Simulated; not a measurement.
# Electrostatic potentials at the O nuclei in ZrO2

Cell: a refined structure from the COD, its atoms then relaxed with PBE in this cell.

```cif
data_ZrO2
_symmetry_space_group_name_H-M 'P2_1/c'
_symmetry_Int_Tables_number 14
_cell_length_a 5.0910
_cell_length_b 5.2093
_cell_length_c 5.2320
_cell_angle_alpha 90.000
_cell_angle_beta 98.706
_cell_angle_gamma 90.000
loop_
_atom_site_label
_atom_site_type_symbol
_atom_site_symmetry_multiplicity
_atom_site_Wyckoff_symbol
_atom_site_fract_x
_atom_site_fract_y
_atom_site_fract_z
Zr Zr 4 e 0.2770 0.0408 0.2102
O5 O 4 e 0.0804 0.3554 0.3249
O9 O 4 e 0.4456 0.7598 0.4836
```

One atom of each set is listed.

Level of theory: DFT, r2SCAN, plane waves and PAW (field gradients read without the response of the frozen cores, which leaves them typically 4 to 6 % off), scalar-relativistic, 500 eV cutoff, Γ-centred 5×5×5 k-points, Fermi–Dirac smearing 0.02 eV.

The potential at a nucleus is that of all electrons and the other nuclei. A higher potential binds the core electrons more strongly, so differences between sites of one element are the initial-state part of core-level shifts.

Question: Rank the O sites by the potential at the nucleus, lowest first, and give each against the lowest.
A. O9: 4 Zr at 2.13–2.23 Å
B. O5: 3 Zr at 2.04–2.18 Å

Answer: B (0.00 V), A (0.48 V).

At this cell the r2SCAN pressure is 5 GPa, with principal stresses up to 6 GPa in size, so it isn't the equilibrium cell of r2SCAN.

Cost: the run behind this (12 atoms in its input) took 44 s of wall time on one thread of Intel Xeon Platinum 8259CL (Skylake/Cascade Lake), with a peak memory of 0.87 GiB. The command was `dft run input.yaml --threads 1 --pin off --max-ram 3072MiB --backend cpu --events-out ev --progress --plain --runs-dir out`. The host was shared, and the program was a development build.
